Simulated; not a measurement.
# C started on a Li site in rocksalt LiCl, 64 atoms, charge +3

All numbers come from an electronic-structure code (PAW, plane waves, no spin–orbit coupling) at the single k point (¼, ¼, ¼) without its symmetry partners. The atoms were relaxed with PBEsol in a fixed cell; other functionals are single points on those atoms unless said otherwise. The valence top and gap of the host come from its small cell on a dense mesh, with the band extrema sought between the mesh points, lined up by the mean potential, PBEsol gap 6.34 eV, HSE06 gap 7.95 eV. The charge correction uses an assumed dielectric constant of 11.

Cell: a = 10.133 Å, b = 10.133 Å, c = 10.133 Å, α = 90.00°, β = 90.00°, γ = 90.00°.

Nearest atoms after relaxation, from the placed atom (for vacancies from the middle of the vacant sites): Cl at 1.76 Å, Cl at 1.76 Å, Cl at 1.78 Å, Cl at 1.79 Å, Li at 3.12 Å, Cl at 3.36 Å, Cl at 3.37 Å, Li at 3.52 Å.

Chemical potentials μ are those of reference phases of the elements at zero temperature by the same functional (the usual solids, diamond for C, grey Sn, and the molecules H2, N2, O2, F2, Cl2, Br2 and S8).

```
functional  E(defect) − E(host) − Σ nμ + q·E_VBM (eV)  monopole (eV)  alignment (eV)  formation energy at E_F = VBM (eV)  moment (μB)                         wall time, shared host
    PBEsol                                       3.58           1.65            0.40                                5.63  0 (no spin)  84 s on 7 threads of Neoverse-V2 (relaxation)
     HSE06                                       1.71           1.65            0.42                                3.78  0 (no spin)            2.7 min on 7 threads of Neoverse-V2
```

**Question.** How does the monopole term follow by hand for this cubic cell?

**Answer.** q²·α·e²/(4πε₀)/(2εL) with the Madelung constant α = 2.837 and e²/4πε₀ = 14.40 eV·Å: 9 × 2.837 × 14.40 / (2 × 11 × 10.133) = 1.65 eV.

HSE06 one-electron levels near the gap (the ten most localised at most), from the host's valence top, not corrected for the charge's images:

| level (eV) | spin | filling | atoms sharing it | element of the atom with most weight |
| --- | --- | --- | --- | --- |
| -0.29 | both | 2.00 | 23.5 | spread |
| -0.23 | both | 2.00 | 25.4 | spread |
| -0.07 | both | 2.00 | 25.6 | spread |
| -0.06 | both | 2.00 | 20.3 | spread |
| -0.03 | both | 2.00 | 24.4 | spread |
| 4.25 | both | 0.00 | 6.8 | C |
| 5.27 | both | 0.00 | 5.5 | C |
| 5.56 | both | 0.00 | 5.0 | C |
| 5.92 | both | 0.00 | 5.6 | C |
| 8.00 | both | 0.00 | 16.9 | Li |

All elements are taken at their own reference at once; growth conditions shift these energies, within the limits that competing phases set.

One k point and a cell of this size can leave errors of several tenths of an eV in such numbers.
